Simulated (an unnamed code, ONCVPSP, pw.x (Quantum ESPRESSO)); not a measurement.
**C: does the ONCV potential hold in the solid?**

C (Z = 6), optimised norm-conserving Vanderbilt (ONCV), made with ONCVPSP 4.0.1.1 (patched build) (PBE, scalar-relativistic). Core [He], reference 2s2 2p1.5 (charge +0.5). Waves: 2s: rc 0.90 bohr, ncon 3, nbas 8, qcut 7.2 1/bohr, 2 projectors, debl 1.9 Ha; 2p: rc 2.20 bohr, ncon 4, nbas 7, qcut 5.5 1/bohr, 3 projectors, debl 1.5 Ha; d scattering state at 0.11 Ha: rc 2.10 bohr, ncon 4, nbas 7, qcut 5.4 1/bohr, 3 projectors, debl 2.5 Ha. Local part: polynomial inside 0.65 bohr (lpopt 5, dvloc0 3 Ha). Core correction: Teter function, fcfact 4.25, rcfact 1.3.

Atomic tests: cutoffs needed: 20 Ha and 26 Ha (the cutoffs (Ha) at which the residual kinetic energy of the hardest occupied pseudo-wave falls to 1 and 0.1 mHa per electron); ghost test: no bound ghost flagged; GHOST(+) flagged for s at 267.8 eV; largest excitation error: +833 meV (all-electron minus pseudo) for 2s1 2p0, out of 4 test configurations.

Crystal test: bcc C in pw.x 7.5, no spin, 18³ k-points, Fermi–Dirac smearing 0.01 Ry, cutoffs 65/260 Ry. The reference is all-electron LAPW (unnamed code) with the same functional, mesh and smearing; V0 and B0 come from Birch–Murnaghan fits to the pressures at five volumes. Errors are pseudo minus all-electron; Δ is the rms difference of the E(V) curves that follow from these fits, minima aligned, over ±6 % about the mean V0. Mesh and smearing are coarse, so the numbers serve the comparison and aren't converged zero-temperature values; the lattice is a test structure that the element need not adopt.

| V (Å³/atom) | P all-electron (GPa) | P pseudo (GPa) |
| --- | --- | --- |
| 6.226 | 15.56 | 9.16 |
| 6.390 | 9.46 | 3.76 |
| 6.554 | 4.10 | -0.99 |
| 6.718 | -0.60 | -5.15 |
| 6.882 | -4.71 | -8.78 |

All-electron: a0 = 2.375 Å (V0 = 6.70 Å³/atom), B0 = 182.8 GPa.

Pseudopotential: mean pressure error (GPa): -5.16; a0 (Å): 2.354; a0 error (%): -0.89; B0 error (%): -0.7; Δ (meV/atom): 7.1. The largest radius (2.20 bohr) exceeds half the bond length (1.93 bohr), so the spheres overlap, which is one possible source of error among others. This is a poor potential for the solid.

Question: At the middle volume, how do free energy and pressure move when the wave cutoff is lowered (ecutrho kept at four times it)?

Answer:

| cutoff (Ry) | shift of F (meV/atom) | shift of P (GPa) |
| --- | --- | --- |
| 29 | +285.9 | -20.73 |
| 39 | +56.3 | -6.54 |
| 52 | +3.4 | -0.73 |

Input at the middle volume:

```
&control
  calculation='scf', prefix='x', pseudo_dir='./', outdir='./tmp', tstress=.true., disk_io='none'
/
&system
  ibrav=0, nat=1, ntyp=1, ecutwfc=65, ecutrho=260, nbnd=9,
  occupations='smearing', smearing='fd', degauss=0.01
/
&electrons
  conv_thr=1e-09, mixing_beta=0.4, electron_maxstep=70
/
ATOMIC_SPECIES
C 1.0 C.UPF
CELL_PARAMETERS angstrom
  -1.17891406 1.17891406 1.17891406
  1.17891406 -1.17891406 1.17891406
  1.17891406 1.17891406 -1.17891406
ATOMIC_POSITIONS crystal
C 0.0000 0.0000 0.0000
K_POINTS automatic
18 18 18 0 0 0
```

```bash
pw.x < C.scf.in > C.scf.out
```

Lines of the output:

```
Message from routine setup:
     using ibrav=0 with symmetry is DISCOURAGED, use correct ibrav instead
     lattice parameter (alat)  =       3.8587  a.u.
     unit-cell volume          =      44.2286 (a.u.)^3
     number of electrons       =         4.00
     number of Kohn-Sham states=            9
     kinetic-energy cutoff     =      65.0000  Ry
     charge density cutoff     =     260.0000  Ry
     scf convergence threshold =      1.0E-09
     Exchange-correlation= PBE
     number of k points=   195  Fermi-Dirac smearing, width (Ry)=  0.0100
     iteration #  1     ecut=    65.00 Ry     beta= 0.40
     total energy              =     -11.36682367 Ry
     estimated scf accuracy    <       0.01210649 Ry
     iteration #  2     ecut=    65.00 Ry     beta= 0.40
     total energy              =     -11.36562504 Ry
     estimated scf accuracy    <       0.00342239 Ry
     iteration #  3     ecut=    65.00 Ry     beta= 0.40
     total energy              =     -11.36583993 Ry
     estimated scf accuracy    <       0.00000534 Ry
     iteration #  4     ecut=    65.00 Ry     beta= 0.40
     total energy              =     -11.36584185 Ry
     estimated scf accuracy    <       0.00000011 Ry
     iteration #  5     ecut=    65.00 Ry     beta= 0.40
     total energy              =     -11.36584186 Ry
     estimated scf accuracy    <          1.0E-09 Ry
     iteration #  6     ecut=    65.00 Ry     beta= 0.40
     the Fermi energy is    11.9290 ev
!    total energy              =     -11.36584186 Ry
     estimated scf accuracy    <          1.4E-11 Ry
     smearing contrib. (-TS)   =      -0.00155367 Ry
     The total energy is F=E-TS. E is the sum of the following terms:
     one-electron contribution =       5.05659200 Ry
     hartree contribution      =       0.28601586 Ry
     xc contribution           =      -3.63860229 Ry
     ewald contribution        =     -13.06829376 Ry
     convergence has been achieved in   6 iterations
          total   stress  (Ry/bohr**3)                   (kbar)     P=       -9.86
     Message from routine punch:
     Nothing written, as per user request (disk_io='none')
```

The run at the middle volume (195 k-points, 6 iterations) took about 4.3 s on one core of a shared host (Neoverse-V2, 96 threads, 742 GiB, load 35).
